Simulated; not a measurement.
Computed with DFT PBE, scalar-relativistic, plane waves, PAW. Settings: cutoff 420 eV, Γ-centred meshes spaced at most about 0.3 Å⁻¹, and about 0.25 Å⁻¹ or finer for metals (2π included), Gaussian smearing. No spin polarisation.

All energies are static (0 K, no zero-point motion).

Two forms of Li2Bi were relaxed alike.

A.

```yaml
crystal:
  lattice:
    - [0.00000, 3.99938, 3.99938]
    - [3.99938, 0.00000, 3.99938]
    - [3.99938, 3.99938, 0.00000]
  atoms:
    - { symbol: Li, position: [0.62500, 0.62500, 0.62500] }
    - { symbol: Li, position: [0.12500, 0.62500, 0.62500] }
    - { symbol: Li, position: [0.62500, 0.62500, 0.12500] }
    - { symbol: Li, position: [0.62500, 0.12500, 0.62500] }
    - { symbol: Bi, position: [0.00000, 0.00000, 0.00000] }
    - { symbol: Bi, position: [0.25000, 0.25000, 0.25000] }
```

B.

```yaml
crystal:
  lattice:
    - [8.12166, 0.00000, 0.00000]
    - [-4.06083, 7.03357, 0.00000]
    - [0.00000, 0.00000, 3.39536]
  atoms:
    - { symbol: Li, position: [0.29033, 0.00000, 0.00000] }
    - { symbol: Li, position: [0.70967, 0.70967, 0.00000] }
    - { symbol: Li, position: [0.00000, 0.29033, 0.00000] }
    - { symbol: Li, position: [0.63026, 0.00000, 0.50000] }
    - { symbol: Li, position: [0.36974, 0.36974, 0.50000] }
    - { symbol: Li, position: [0.00000, 0.63026, 0.50000] }
    - { symbol: Bi, position: [0.33333, 0.66667, 0.00000] }
    - { symbol: Bi, position: [0.66667, 0.33333, 0.00000] }
    - { symbol: Bi, position: [0.00000, 0.00000, 0.50000] }
```

**Question.** Which form is favoured at zero pressure, and by what margin per atom?

**Answer.** B is lower, by 296 meV/atom. A has the cubic Laves (C15) type, space group Fd-3m (No. 227), 21.3 Å³/atom and no gap on its mesh; B has space group P-62m (No. 189), 21.6 Å³/atom and no gap. Counting all near atoms (those within 1.25 times the shortest distance at each site; a plus sign parts nearer from farther groups; a slash parts the counts of unlike sites), A has Li 6+6, Bi 16 and B has Li 4+8/13, Bi 9+2. In A, around Li lie 6 Li at 2.83 Å and 6 Bi at 3.32 Å; Bi is surrounded by 12 Li at 3.32 Å and 4 Bi at 3.46 Å. In B, Li on its first site is surrounded by 4 Bi at 2.90–2.91 Å and 8 Li at 3.22–3.40 Å; around Li on its second site lie 5 Bi at 3.00–3.08 Å and 8 Li at 3.22–3.40 Å; Bi on a site of symmetry -6 has 3 Li at 2.90 Å, 6 Li at 3.08 Å and 2 Bi at 3.40 Å; 1 more site not described. Both come from invented guesses.

These runs have no spin–orbit coupling, which can matter for Bi. Cells relaxed within their symmetry can be saddle points.
